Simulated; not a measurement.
# HfC (Imm2): notebook

Aim: see how the results for HfC move with the level of theory and the settings. Levels: PBE, PBE+D3(BJ). Tasks: single point, relaxation of cell and atoms.

All numbers are computed with an electronic-structure code; they aren't measurements. Logs are shortened: lines on timing, memory, paths and dates and some standing lists are left out, and cuts for length are marked.

### Step 1. Starting point

The structure is orthorhombic, space group Imm2 (No. 44). Conventional cell: a = 2.793 Å, b = 4.994 Å, c = 3.695 Å, α = 90.00°, β = 90.00°, γ = 90.00°. Hf (site symmetry mm2) is surrounded by 2 C at 1.80 Å. C (site symmetry mm2) has 2 Hf at 1.80 Å as nearest neighbours.

The cell was built by a generator and needn't be a form met in nature.

### Step 2. Single point, PBE

The input, input.yaml:

```yaml
crystal:
  lattice:
    - [-1.39667323, 2.49718051, 1.84733673]
    - [1.39667323, -2.49718051, 1.84733673]
    - [1.39667323, 2.49718051, -1.84733673]
  atoms:
    - { symbol: Hf, position: [0.98471183, 0.98471183, 0.0] }
    - { symbol: C, position: [0.67945483, 0.17945483, 0.5] }
hamiltonian:
  xc: pbe
  pseudopotentials: { kind: paw }
kpoints:
  mp_grid: { grid: [12, 12, 12] }
scf:
  occupations: { method: gaussian, width: 0.025 }
output:
  forces: true
  stress: true
  eigenvalues: true
  write_density: true
  write_potential: true
  elf: true
  volumetric_format: npy
```

Potentials or basis: built-in PAW.

Started as:

```
$ dft run input.yaml --threads 2 --pin off --max-ram 5632MiB --backend cpu --events-out ev --progress --plain --runs-dir out
```

The log of the run:

```text
Warning: RAYON_NUM_THREADS=2 ignored (pool sized by the plan → 2); use --threads N
Engine: dft, x86_64-unknown-linux-gnu
Pseudopotentials: kind: paw
Pseudopotential: Hf, paw, valence charge 26, recommended cutoff 420 eV (normal), Hf.paw
Pseudopotential: C, paw, valence charge 4, recommended cutoff 420 eV (normal), C.paw
Functional definition: PBE
  parameter kappa = 0.804
  parameter beta = 0.06672455060314922
  exchange = pbe_x(kappa = kappa, mu = beta*pi^2/3)
  correlation = pbe_c(beta = beta)
Crystal: 2 atoms, lattice volume = 25.772 Å³
Basis set: ecut = 420 eV, 515 PW (Γ), exchange–correlation on 48×48×48 points (8 copies of the dense FFT grid, shifted against one another)
Bands: 19, of which v1, the nominal top of the filled ones, is band 15 counted from 1 (14 counted from 0)
Symmetry: 4 space group operations
Space group: Imm2 (ITA 44), of the structure as read, at distance tolerance 3.0e-5 Å
k-points: 280 of 1728 (time reversal used)
Non-local potential: Hf, projectors of the file, l = 0: 3, l = 1: 2, l = 2: 2, l = 3: 3
Non-local potential: C, projectors of the file, l = 0: 2, l = 1: 2, l = 2: 1
PAW form: soft (Blöchl's): semilocal exchange-correlation on the pseudo side does not see the compensation charge
PAW one-centre angular grid: Hf, 590 points (default); XC on 64 Gauss nodes
PAW one-centre angular grid: C, 110 points (default); XC on 64 Gauss nodes
Initial density: superposition of atomic densities (neutral atoms: chi_scale 0, normalization atom), corrected by the library's trained network
Initial wavefunctions: pseudopotential atomic-orbital guess
Functional: x = pbe(κ = 0.804, μ = 0.2195149727645171), c = pbe(β = 0.06672455060314922)
SCF iter   1: F=—  HF=-15969.772542 eV  |F-HF|=—  |Δ(HF+E_count)|=         —  Δρ=1.03e-2  dr2=2.22e-2  ethr=1.77e-3  ⟨swp⟩=5.5  Hψ=23214  notcnv=0
preconditioner: auto → none  [insulator: Δε(μ)=0.450 eV  Ē_g=17.786 eV  σ=0.025 eV  W_gap=1.00  n_scr=10 (ndim 8)  ℏωp=38.7 eV  f_vac=0.000  D(μ)=0.00/eV (n_scr^D=0)  ε∞_Penn≈5.7]
SCF iter   2: F=—  HF=-15969.766896 eV  |F-HF|=—  |Δ(HF+E_count)|=   5.65e-3  Δρ=4.02e-3  dr2=2.56e-3  ethr=7.40e-5  ⟨swp⟩=2.0  Hψ=9772  notcnv=0
SCF iter   3: F=—  HF=-15969.766810 eV  |F-HF|=—  |Δ(HF+E_count)|=   8.68e-5  Δρ=6.59e-4  dr2=3.39e-5  ethr=8.53e-6  ⟨swp⟩=2.2  Hψ=9834  notcnv=0
SCF iter   4: F=—  HF=-15969.766858 eV  |F-HF|=—  |Δ(HF+E_count)|=   4.87e-5  Δρ=1.14e-4  dr2=2.13e-6  ethr=1.13e-7  ⟨swp⟩=2.0  Hψ=9266  notcnv=0
SCF iter   5: F=—  HF=-15969.766859 eV  |F-HF|=—  |Δ(HF+E_count)|=   4.80e-7  Δρ=3.41e-5  dr2=1.74e-7  ethr=7.11e-9  ⟨swp⟩=2.0  Hψ=9520  notcnv=0
SCF iter   6: F=-15969.766859 eV  HF=-15969.766859 eV  |F-HF|=2.09e-8  |Δ(HF+E_count)|=   3.02e-8  Δρ=9.66e-6  dr2=1.21e-8  ethr=3.33e-10  ⟨swp⟩=9.1  Hψ=41194  notcnv=0
SCF 1 converged in 6 iterations: F = -15969.766859 eV  dr2 = 1.21e-8
  Residual-converged pass: ⟨swp⟩=1.0  Hψ=6441  notcnv=0  max |occ|·‖R‖ = 7.0e-9 eV (tolerance 1.0e-8 eV)  dr2=1.21e-8  dr2_onsite=2.13e-8  max |Δocc| = 4.9e-38
SCF converged after 6 iterations
Free energy (F): -15969.766859 eV
Harris-Foulkes:  -15969.766859 eV  (|F-HF|=2.09e-8)
Internal energy: -15969.766859 eV  (E = F + TS)
E sigma→0 (E₀):  -15969.766859 eV
Fermi energy:    19.841989 eV
--- Per-component energies (eV) ---
  E_band       = 97.074104
  E_kinetic    = 531.906992
  E_local      = -5358.166758  (includes V_loc(G=0)·N_el)
  E_nonlocal   = -1212.166735
  E_hartree    = 2532.178462
  E_xc         = -353.910284
  E_vxc        = -333.287784  (∫ρ·V_xc dr)
  E_paw        = -7032.267756  (= ΣΔE_a)
  E_vpaw       = 1404.425186  (= ΣTr[D̂ρ^β])
  E_aug_tail   = 0.000005  (compensation charges beyond the density's cutoff)
  E_ewald      = -5077.340785
  E_smearing   = -0.000000  (= −TS)
  E_closure    = 0.000000  (closes the sum)
  Σ components = -15969.766859   (vs F -15969.766859, Δ=0.00e0)
--- Forces (eV/Å), atoms counted from 1 ---
  atom   1  Hf     0.00000000     0.00000000    11.48437559
  atom   2  C      0.00000000     0.00000000   -11.48423765
  max |Σ_I F_I| component: 1.38e-4 eV/Å
--- Stress (GPa, compression-positive) ---
      167.103566       0.000000       0.000000
        0.000000     -23.746532       0.000000
        0.000000       0.000000      56.879470
  P = ⅓ Tr σ = 66.7455 GPa (667.455 kbar)
--- Band table (eV; the first three rows and the last of 280) ---
  k-point 0: bands = ["-41.4143", "-10.3132", "-10.0886", "-9.7850", "7.4984", "8.6686", "8.7217", "8.7381", "8.7875", "8.8161", "8.8735", "8.9351", "15.4690", "16.4917", "18.3544", "21.5897", "23.4701", "24.7292", "26.0093"]
  k-point 1: bands = ["-41.4055", "-10.3134", "-10.0933", "-9.9083", "7.6819", "8.6745", "8.7204", "8.7406", "8.7871", "8.8113", "8.8587", "8.9961", "15.6217", "16.5788", "18.1474", "21.4441", "22.6374", "25.0923", "26.2526"]
  k-point 2: bands = ["-41.3812", "-10.3702", "-10.1922", "-10.0890", "8.0926", "8.6893", "8.7187", "8.7485", "8.7826", "8.8017", "8.8235", "9.2492", "15.6659", "16.8901", "18.0146", "21.1444", "21.4573", "24.4721", "26.5632"]
  k-point 279: bands = ["-41.3795", "-10.5742", "-10.5477", "-9.8797", "8.3377", "8.7208", "8.7486", "8.7526", "8.7791", "8.7826", "8.8432", "9.9300", "14.5158", "16.3285", "18.8271", "22.8323", "25.2711", "26.3518", "26.5253"]
```

Wall time 9.9 s (2 threads of Intel Xeon at 2.70GHz, shared host); peak memory 0.47 GiB.

Results:

```
Free energy            : -15969.7669 eV
Pressure               : 66.7 GPa
Largest force          : 11.484 eV/Å
Band gap on the k mesh : 0.38 eV, indirect (least direct gap 0.87 eV)
```

Forces on the atoms (eV/Å):
```
Hf    0.000   0.000  11.484
C     0.000   0.000 -11.484
```

Caveat: the pressure on the cell as given is tens of GPa; the pressure holds a Pulay correction of +0.4 GPa for the finite cutoff; spin-orbit coupling is left out, which moves the levels of the heavy elements; forces of over 1 eV/Å show positions far from the minimum, so gaps and moduli don't describe the material at rest.

### Step 3. Single point, PBE

input.yaml: that of step 2 with these lines changed.

```diff
@@ -14,3 +14,3 @@
 scf:
-  occupations: { method: gaussian, width: 0.025 }
+  occupations: { method: gaussian, width: 0.026 }
 output:
@@ -19,5 +19 @@
   eigenvalues: true
-  write_density: true
-  write_potential: true
-  elf: true
-  volumetric_format: npy
```

Potentials or basis: built-in PAW.

Started as:

```
$ dft run input.yaml --threads 2 --pin off --max-ram 5632MiB --backend cpu --events-out ev --progress --plain --runs-dir out
```

Wall time 10 s (2 threads of Intel Xeon at 2.70GHz, shared host); peak memory 0.46 GiB.

The run converged. Its results:

| Quantity | Value |
| --- | --- |
| Free energy | -15969.7669 eV |
| Pressure | 66.7 GPa |
| Largest force | 11.484 eV/Å |
| Band gap on the k mesh | 0.38 eV, indirect (least direct gap 0.87 eV) |

Forces in eV/Å, atoms in the order of the input:
```
Hf    0.000   0.000  11.484
C     0.000   0.000 -11.484
```

Stress tensor (GPa, compression positive):
```
167.10   0.00   0.00
  0.00 -23.75   0.00
  0.00   0.00  56.88
```

Levels at points of the mesh, in eV from the valence-band top:
```
              k point  band 11  band 12  band 13  band 14  band 15  band 16  band 17  band 18  band 19
   (0.00, 0.00, 0.00)   -10.78   -10.72    -4.18    -3.16    -1.30     1.94     3.82     5.08     6.36
  (0.00, 0.00, -0.50)   -10.81    -8.20    -5.68    -2.57    -2.41     3.25     4.72     5.01     6.52
  (0.00, -0.50, 0.00)   -10.82    -9.50    -4.05    -1.66    -0.09     2.09     4.10     5.22     5.70
 (0.00, -0.50, -0.50)   -10.78    -9.23    -5.80    -3.96    -1.91     3.03     4.50     5.52     6.73
(-0.50, -0.50, -0.50)   -10.81    -9.72    -5.14    -3.32    -0.82     3.18     5.62     6.70     6.87
```

Caveat: the pressure on the cell as given is tens of GPa; the pressure holds a Pulay correction of +0.4 GPa for the finite cutoff; spin-orbit coupling is left out, which moves the levels of the heavy elements; forces of over 1 eV/Å show positions far from the minimum, so gaps and moduli don't describe the material at rest.

### Step 4. Single point, PBE

input.yaml: that of step 3 with these lines changed.

```diff
@@ -14,3 +14,3 @@
 scf:
-  occupations: { method: gaussian, width: 0.026 }
+  occupations: { method: gaussian, width: 0.027 }
 output:
```

Started as:

```
$ dft run input.yaml --threads 2 --pin off --max-ram 5632MiB --backend cpu --events-out ev --progress --plain --runs-dir out
```

Wall time 8.8 s (2 threads of Intel Xeon at 2.70GHz, shared host); peak memory 0.46 GiB.

The run converged. Its results:

```
Free energy            : -15969.7669 eV
Pressure               : 66.7 GPa
Largest force          : 11.484 eV/Å
Band gap on the k mesh : 0.38 eV, indirect (least direct gap 0.87 eV)
```

Forces on the atoms (eV/Å):
```
Hf    0.000   0.000  11.484
C     0.000   0.000 -11.484
```

Stress tensor (GPa, compression positive):
```
167.10   0.00   0.00
  0.00 -23.75   0.00
  0.00   0.00  56.88
```

Levels at points of the mesh, in eV from the valence-band top:
```tsv
k point	band 13	band 14	band 15	band 16	band 17	band 18
(0.00, 0.00, 0.00)	-4.18	-3.16	-1.30	1.94	3.82	5.08
(0.00, 0.00, -0.50)	-5.68	-2.57	-2.41	3.25	4.72	5.01
(0.00, -0.50, 0.00)	-4.05	-1.66	-0.09	2.09	4.10	5.22
(0.00, -0.50, -0.50)	-5.80	-3.96	-1.91	3.03	4.50	5.52
(-0.50, -0.50, -0.50)	-5.14	-3.32	-0.82	3.18	5.62	6.70
```

Caveat: the pressure on the cell as given is tens of GPa; the pressure holds a Pulay correction of +0.4 GPa for the finite cutoff; spin-orbit coupling is left out, which moves the levels of the heavy elements; forces of over 1 eV/Å show positions far from the minimum, so gaps and moduli don't describe the material at rest. A k mesh can miss the band edges.

### Step 5. Single point, PBE

input.yaml: that of step 4 with these lines changed.

```diff
@@ -14,3 +14,3 @@
 scf:
-  occupations: { method: gaussian, width: 0.027 }
+  occupations: { method: gaussian, width: 0.028 }
 output:
@@ -19 +19,5 @@
   eigenvalues: true
+  write_density: true
+  write_potential: true
+  elf: true
+  volumetric_format: npy
```

Potentials or basis: built-in PAW.

Started as:

```
$ dft run input.yaml --threads 2 --pin off --max-ram 5632MiB --backend cpu --events-out ev --progress --plain --runs-dir out
```

The log of the run:

```text
Warning: RAYON_NUM_THREADS=2 ignored (pool sized by the plan → 2); use --threads N
[... 9 set-up lines as earlier in the session ...]
Crystal: 2 atoms, lattice volume = 25.772 Å³
Basis set: ecut = 420 eV, 515 PW (Γ), exchange–correlation on 48×48×48 points (8 copies of the dense FFT grid, shifted against one another)
Bands: 19, of which v1, the nominal top of the filled ones, is band 15 counted from 1 (14 counted from 0)
[... 34 lines left out ...]
  E_vxc        = -333.287783  (∫ρ·V_xc dr)
  E_paw        = -7032.267752  (= ΣΔE_a)
  E_vpaw       = 1404.425184  (= ΣTr[D̂ρ^β])
  E_aug_tail   = 0.000005  (compensation charges beyond the density's cutoff)
  E_ewald      = -5077.340785
  E_smearing   = -0.000000  (= −TS)
  E_closure    = -0.000000  (closes the sum)
  Σ components = -15969.766859   (vs F -15969.766859, Δ=0.00e0)
--- Forces (eV/Å), atoms counted from 1 ---
  atom   1  Hf     0.00000000     0.00000000    11.48437784
  atom   2  C      0.00000000     0.00000000   -11.48423805
  max |Σ_I F_I| component: 1.40e-4 eV/Å
--- Stress (GPa, compression-positive) ---
      167.103565       0.000000       0.000000
        0.000000     -23.746536       0.000000
        0.000000       0.000000      56.879469
  P = ⅓ Tr σ = 66.7455 GPa (667.455 kbar)
--- Band table (eV; the first three rows and the last of 280) ---
  k-point 0: bands = ["-41.4143", "-10.3132", "-10.0886", "-9.7850", "7.4984", "8.6686", "8.7217", "8.7381", "8.7875", "8.8161", "8.8735", "8.9351", "15.4690", "16.4917", "18.3544", "21.5897", "23.4701", "24.7292", "26.0093"]
  k-point 1: bands = ["-41.4055", "-10.3134", "-10.0933", "-9.9083", "7.6819", "8.6745", "8.7204", "8.7406", "8.7871", "8.8113", "8.8587", "8.9961", "15.6217", "16.5788", "18.1474", "21.4441", "22.6374", "25.0923", "26.2526"]
  k-point 2: bands = ["-41.3812", "-10.3702", "-10.1922", "-10.0890", "8.0926", "8.6893", "8.7187", "8.7485", "8.7826", "8.8017", "8.8235", "9.2492", "15.6659", "16.8901", "18.0146", "21.1444", "21.4573", "24.4721", "26.5632"]
  k-point 279: bands = ["-41.3795", "-10.5742", "-10.5477", "-9.8797", "8.3377", "8.7208", "8.7486", "8.7526", "8.7791", "8.7826", "8.8432", "9.9300", "14.5158", "16.3285", "18.8271", "22.8323", "25.2711", "26.3518", "26.5253"]
```

v_z.tsv:

```text
# z_ang	v_es[eV]	v_tot[eV]
# format = dft-planar-average/11
# xc	pbe
# density_cutoff_ev	1680
# datasets	Hf=:simpson_from_first_knot:soft	C=:simpson_from_first_knot:soft
# lattice	-1.396673230	2.497180510	1.847336730
# lattice	1.396673230	-2.497180510	1.847336730
# lattice	1.396673230	2.497180510	-1.847336730
# sites	2
# site	72	0.000000000	0.000000000	3.638188664
# site	6	0.000000000	2.497180510	0.663026998
0.000000	9.023559e0	-4.277489e0
0.141907	9.115338e0	-4.116695e0
0.283814	9.395095e0	-3.644143e0
0.425721	9.874608e0	-2.885696e0
0.567628	1.055229e1	-1.900763e0
0.709535	1.137664e1	-8.021585e-1
[... 16 lines left out ...]
3.121955	9.395095e0	-3.644143e0
3.263862	9.115338e0	-4.116695e0
```

It took 9.1 s on 2 threads of Intel Xeon at 2.70GHz, shared host; peak memory 0.47 GiB.

What came out:

* Free energy: -15969.7669 eV
* Pressure: 66.7 GPa
* Largest force: 11.484 eV/Å
* Band gap on the k mesh: 0.38 eV, indirect (least direct gap 0.87 eV)

Forces on the atoms (eV/Å):
```
Hf    0.000   0.000  11.484
C     0.000   0.000 -11.484
```

Stress tensor (GPa, compression positive):
```
167.10   0.00   0.00
  0.00 -23.75   0.00
  0.00   0.00  56.88
```

Levels at points of the mesh, in eV from the valence-band top:
```csv
k point,band 11,band 12,band 13,band 14,band 15,band 16,band 17,band 18,band 19
"(0.00, 0.00, 0.00)",-10.78,-10.72,-4.18,-3.16,-1.30,1.94,3.82,5.08,6.36
"(0.00, 0.00, -0.50)",-10.81,-8.20,-5.68,-2.57,-2.41,3.25,4.72,5.01,6.52
"(0.00, -0.50, 0.00)",-10.82,-9.50,-4.05,-1.66,-0.09,2.09,4.10,5.22,5.70
"(0.00, -0.50, -0.50)",-10.78,-9.23,-5.80,-3.96,-1.91,3.03,4.50,5.52,6.73
"(-0.50, -0.50, -0.50)",-10.81,-9.72,-5.14,-3.32,-0.82,3.18,5.62,6.70,6.87
```

Caveat: the pressure on the cell as given is tens of GPa; the pressure holds a Pulay correction of +0.4 GPa for the finite cutoff; spin-orbit coupling is left out, which moves the levels of the heavy elements; forces of over 1 eV/Å show positions far from the minimum, so gaps and moduli don't describe the material at rest.

(Part 1 of 2 ends here.)
